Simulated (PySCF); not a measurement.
**A series of derivatives of formaldehyde**

Parent skeleton `[CH2:1]=[O:2]`; one hydrogen on atom 1 is replaced by X. Hydrogens on one atom are averaged.

[PySCF 2.14.0 with density-fitted response routines: coordinates at the GFN2-xTB level; shieldings: GIAO PBE0/pcSseg-1; non-relativistic Hamiltonian; isolated molecule; equivalent nuclei averaged; single conformer]

δ = σ(ref) − σ, references computed at the same level: 13C and 1H vs TMS; H2O for 17O.

Parent (X = H): C1 198.8, O2 797.2, H(C1) 10.06 ppm. Effects are Δδ = δ(X) − δ(H), positive for deshielding.

Known members:
```tsv
X	C1	O2	H(C1)
Ph	-2.8	-132.7	+0.15
OC2H5	-33.1	-359.3	-1.96
CH3	+3.2	-81.0	-0.04
CH2OCH3	+15.9	-74.4	+0.24
OCHO	-40.1	-293.4	-2.00
```

Four more derivatives gave (Δδ, ppm):
```tsv
compound	C1	O2	H(C1)
1	-17.9	-57.3	-0.58
2	-33.5	-337.7	-1.97
3	-2.8	-82.9	-0.38
4	-35.9	-351.1	-2.20
```

Task: Their substituents are CHF2, OH, OSiMe3, propynyl. Which is which?

Result: 1: X = propynyl (CC#CC=O); 2: X = OSiMe3 (C[Si](C)(C)OC=O); 3: X = CHF2 (O=CC(F)F); 4: X = OH (O=CO).

Unscaled 17O shifts of doubly bonded oxygen tend to come out too high, by tens of ppm or more. Experimental scales use liquid or dissolved standards, which lie at an offset from isolated H2O (liquid H2O: subtract about 36 ppm).

Timing: 10 timed runs behind this (PBE0/pcSseg-1 NMR shielding; inputs of 4 to 17 atoms) took 1.8 to 26 s of wall time each (median 5.7 s), on one thread (processor not recorded).
